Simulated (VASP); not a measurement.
# Ni: self-consistent run, by LSFBXC

Ni, P6_3/mmc (no. 194), 2 atoms in the cell. PBE; PAW potentials Ni (PBE set).

| LSFBXC | Pressure (GPa) | Gap on the mesh (eV) | Time (s) |
|---|---|---|---|
| default | 6.38 | 0.000 | 517 |
| .True. | 6.20 | 0.000 | 270 |

## Input of the first row

INCAR:
```
SYSTEM = Ni
ALGO = Normal
EDIFF = 1E-6
ENCUT = 520
ISIF = 2
ISMEAR = 1
ISYM = -1
LASPH = .True.
LCHARG = .False.
LMAXMIX = 4
LNONCOLLINEAR = .True.
LORBIT = 11
LREAL = .False.
LWAVE = .False.
MAGMOM = -0.036 0.418 0.233 0.603 0.091 1.034
NELM = 200
PREC = Accurate
SIGMA = 0.1
```

KPOINTS:
```
k-points
0
Gamma
  9 9 5
```

POSCAR:
```
Ni
1.0
    2.4480228978      0.0000000000      0.0000000000
   -1.2240114489      2.1200500186      0.0000000000
    0.0000000000      0.0000000000      4.0728075700
Ni
2
Direct
    0.6666666667      0.3333333333      0.7500000000
    0.3333333333      0.6666666667      0.2500000000
```

Commands:
```
cat potpaw_PBE.64/Ni/POTCAR > POTCAR
mpirun -np 1 vasp_ncl > vasp.out
```

Changes of the last row against the first:
```
+ LSFBXC = True
```

VASP 6.6.1 took 517 s on 1 core (AMD EPYC 9R45 (Zen 5)), a shared host.
